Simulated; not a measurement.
# GdBi: from pressures at one cell to lattice constants

```cif
data_structure
_symmetry_space_group_name_H-M 'Fm-3m'
_symmetry_Int_Tables_number 225
_cell_length_a 6.4072
_cell_length_b 6.4072
_cell_length_c 6.4072
_cell_angle_alpha 90.000
_cell_angle_beta 90.000
_cell_angle_gamma 90.000
_cell_volume 263.03
loop_
_atom_site_label
_atom_site_type_symbol
_atom_site_symmetry_multiplicity
_atom_site_Wyckoff_symbol
_atom_site_fract_x
_atom_site_fract_y
_atom_site_fract_z
_atom_site_occupancy
Gd1 Gd 4 a 0.00000 0.00000 0.00000 1
Bi1 Bi 4 b 0.50000 0.00000 0.00000 1
```

The runs use the primitive cell with vectors (0.000, 3.204, 3.204), (3.204, 0.000, 3.204), (3.204, 3.204, 0.000) Å, to which the k mesh refers.

The structure comes from a relaxation in the same program, started in the rocksalt type, and has space group Fm-3m. Whether it is a known phase or the ground state wasn't checked.

Semilocal functionals without a Hubbard term describe localised f shells poorly; where the shell is localised, the real material differs.

The magnetic state is the one reached from the start moments; no search over orders was made, so it needn't be the ground state.

Spin–orbit coupling is left out, though it moves levels of the heavy atoms by tenths of an eV or more.

All-electron LAPW, scalar-relativistic.

Sampling and basis: a Γ-centred 11×11×11 k mesh, Fermi–Dirac smearing of 0.05 eV, basis error target 0.25 meV/atom, spin-polarised from start moments Gd1 7 μB.

With PBE, a Birch–Murnaghan fit over five volumes gives V0 = 32.88 Å³/atom, B0 = 48.9 GPa and B0′ = 4.39. At the listed cell (32.88 Å³/atom) the functionals give these pressures:

```
functional  P (GPa)
       PBE     0.00
       LDA    -4.14
    PBEsol    -2.56
    r²SCAN    -0.67
```

**Question.** Taking the stiffness at this cell, B = B0 + B0′P = 48.9 GPa, to hold for all functionals, estimate each one's zero-pressure volume for this shape.

**Answer.** Murnaghan's form from the cell, V0 = V (1 − B0′P/B)^(−1/B0′), gives LDA 30.59, PBEsol 31.37, r²SCAN 32.44 Å³/atom, against 32.88 for PBE; in length, LDA -2.4 %, PBEsol -1.6 %, r²SCAN -0.4 % from PBE. Each functional's own stiffness differs, by 20 to 30 % at times, and the shifts of volume are uncertain by as much.

**Question.** A second PBEsol run at V/V(cell) = 0.96 gives -0.60 GPa. Use both PBEsol points to improve its estimate.

**Answer.** The mean modulus over that step is −ΔP/Δln V = 48 GPa. A Murnaghan curve with the same B0′ through both points has B0 = 55 GPa and V0 = 31.21 Å³/atom, which replaces the first estimate of 31.37.

Time and hardware: 9 timed runs behind this (inputs of 2 atoms) took 48 s to 1.8 min of wall time each (median 58 s), on one thread of Intel Xeon Platinum 8488C (Sapphire Rapids), where recorded. Launch command: `dft run input.yaml --threads 1 --pin off --max-ram 3072MiB --backend cpu --events-out ev --progress --plain --runs-dir out`. Some hosts were shared with other jobs. The program was a development build.
